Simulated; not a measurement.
## SiO2: stable or not

It was reached by relaxing an invented guess, and it needn't be the stable form of this composition.

These are results of DFT PBE, scalar-relativistic, plane waves, PAW, not measurements. The final run on the 9-atom cell used 420 eV, a Γ-centred 6×6×6 mesh, 0.02 eV smearing and no spin polarisation.

```cif
data_structure
_symmetry_space_group_name_H-M 'C2/m'
_symmetry_Int_Tables_number 12
_cell_length_a 5.0097
_cell_length_b 7.6885
_cell_length_c 4.7412
_cell_angle_alpha 90.000
_cell_angle_beta 117.422
_cell_angle_gamma 90.000
_cell_volume 162.10
loop_
_atom_site_label
_atom_site_type_symbol
_atom_site_symmetry_multiplicity
_atom_site_Wyckoff_symbol
_atom_site_fract_x
_atom_site_fract_y
_atom_site_fract_z
_atom_site_occupancy
Si1 Si 4 g 0.50000 0.17928 0.00000 1
Si2 Si 2 d 0.50000 0.00000 0.50000 1
O1 O 4 i 0.69447 0.00000 0.27149 1
O2 O 8 j 0.71219 0.16944 0.78281 1
```

The zero of energy is the elements' standard structures at the same level (O₂ as a molecule); no fitted shifts are applied.

Q: These tests were run: energy against the elements; random kick, then relaxation without symmetry; phonons on a 2×2×2 q mesh; elastic tensor. What do they show?

A:

```
                                         test                         result
                  energy against the elements                 −2.500 eV/atom
random kick, then relaxation without symmetry                        returns
                    phonons on a 2×2×2 q mesh  no imaginary mode on the mesh
                               elastic tensor       least eigenvalue 111 GPa
```

It fails none of these tests. Whether a mixture of other phases lies lower isn't tested here.

The kick test ran on a coarse mesh. The run for the phonons used a 6×6×6 k mesh. The run for the elastic tensor used a 6×6×6 k mesh.

Wall time of the runs, where recorded: PBE single point (9 atoms), 3.8 s; PBE cell relaxation (2 runs, 9 atoms), 32 to 58 s each; PBE elastic-constant run (9 atoms), 16 min; PBE phonon run, 31 min. They ran on one thread of Intel Xeon Platinum 8259CL (Skylake/Cascade Lake). Launch command: `dft run input.yaml --threads 1 --pin off --max-ram 2560MiB --backend cpu --events-out ev --progress --plain --runs-dir out`. Each time covers all that its run computed. The hosts were shared, so the times are rough. The program was a development build.
